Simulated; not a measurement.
BeCdO2, ordered on the zincblende lattice (P-4m2) with 4 atoms a cell, relaxed with r2SCAN, was run under altered settings. All numbers are computed, without spin polarisation but where a row says otherwise.

```yaml
crystal:
  lattice:
    - [2.98255, 0.00000, 0.00000]
    - [0.00000, 2.98255, 0.00000]
    - [0.00000, 0.00000, 4.81644]
  atoms:
    - { symbol: Be, position: [0.00000, 0.00000, 0.00000] }
    - { symbol: O, position: [0.00000, 0.50000, 0.17303] }
    - { symbol: Cd, position: [0.50000, 0.50000, 0.50000] }
    - { symbol: O, position: [0.50000, 0.00000, 0.82697] }
```

The base run's other keys:
```yaml
kpoints:
  mp_grid: { grid: [4, 4, 2] }
hamiltonian:
  xc: hse06
scf:
  occupations: { method: fixed }
  n_extra_bands: 5
```

It takes 16 iterations with 813 plane waves at 420 eV and 12 k points, and leaves a mean stress of -0.52 GPa. The gap over this mesh is 2.447 eV. It ran on 4 threads of Arm Neoverse N1, with other jobs on the host.

Outcomes, with energy and stress as changes against the base:
```tsv
setting	outcome	ΔF (meV/atom)	Δ mean stress (GPa)	gap on the mesh (eV)	iterations	wall time
PBE hybrid, exx coeff 0.2, omega 0.1 1/Å	converged	–	+0.8	2.421	16	9.9 s
PBE hybrid, exx coeff 0.35, omega 0.3 1/Å	converged	–	-1.6	2.732	17	10 s
scf.occupations: gaussian 0.5	converged	0.0	0.0	2.447	20	10 s
```
A dash marks a value that wasn't obtained or can't be compared. Stress is positive in compression. The base took 10 s. The base's mesh is coarse for a hybrid, so its own values aren't converged.

- PBE hybrid, exx coeff 0.2, omega 0.1 1/Å. That is 20 % exact exchange, screened with ω = 0.1 1/Å, against HSE06's 25 % screened at 0.208 1/Å. The mean stress moves by +0.8 GPa and the gap on the mesh by -0.027 eV (to 2.421). Totals of different functionals aren't comparable. The program warns that on this mesh the truncation of the exchange isn't bounded, so part of the change can be an error of the mesh.
- PBE hybrid, exx coeff 0.35, omega 0.3 1/Å. That is 35 % exact exchange, screened with ω = 0.3 1/Å, against HSE06's 25 % screened at 0.208 1/Å. The mean stress moves by -1.6 GPa and the gap on the mesh by +0.285 eV (to 2.732). Totals of different functionals aren't comparable.

Within 1 meV an atom, 0.1 GPa and 0.005 eV of the base stay: scf.occupations: gaussian 0.5.

The runs are scalar-relativistic, without spin-orbit coupling.

The stress of a hybrid is loosely converged in these runs.

The meshes of the hybrids are coarse, so their gaps aren't converged to the digits shown.
